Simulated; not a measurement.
Computed with DFT PBE, scalar-relativistic, plane waves, PAW. All cells share a 420 eV cutoff and Γ-centred k meshes spaced at most about 0.3 Å⁻¹ (about 0.25 or finer for metals, 2π included). No spin polarisation.

All energies are static (0 K, no zero-point motion).

Compare these two cells of BaY₂, each relaxed at this level.

A.

```
CELL_PARAMETERS angstrom
-1.89672 2.60233 5.87301
1.89672 -2.60233 5.87301
1.89672 2.60233 -5.87301
ATOMIC_POSITIONS crystal
Ba 0.00000 0.00000 0.00000
Y 0.67926 0.67926 0.00000
Y 0.32074 0.32074 0.00000
```

B.

```
CELL_PARAMETERS angstrom
6.11491 0.00000 0.00000
-3.05745 5.29567 0.00000
0.00000 0.00000 3.58045
ATOMIC_POSITIONS crystal
Ba 0.00000 0.00000 0.00000
Y 0.66667 0.33333 0.69880
Y 0.33333 0.66667 0.30120
```

Question: Which form is favoured at zero pressure, and by what margin per atom?

Answer: A is lower, by 51 meV/atom. A has Ba and Y ordered on fcc sites, space group Immm (No. 71), 38.7 Å³/atom and no gap on its mesh; B has Ba and Y ordered on bcc sites, space group P-3m1 (No. 164), 38.6 Å³/atom and no gap. Counting all near atoms (those within 1.25 times the shortest distance at each site; a plus sign parts nearer from farther groups), A has Ba 12, Y 12 and B has Ba 8+6, Y 14. Even the lower one lies +0.24 eV/atom against the reference forms of the elements (uncorrected), so neither is stable at this level. In A, around Ba lie 10 Y at 3.77–3.85 Å and 2 Ba at 3.79 Å; Y is surrounded by 6 Y at 3.62–3.79 Å, 5 Ba at 3.77–3.85 Å and 1 Y at 4.21 Å. In B, Ba has 2 Ba at 3.58 Å, 6 Y at 3.69 Å and 6 Y at 4.33 Å; Y has 2 Y at 3.58 Å, 3 Ba at 3.69 Å, 3 Y at 3.81 Å, 3 Y at 4.14 Å and 3 Ba at 4.33 Å. Both come from invented guesses.

Cells relaxed within their symmetry can be saddle points.
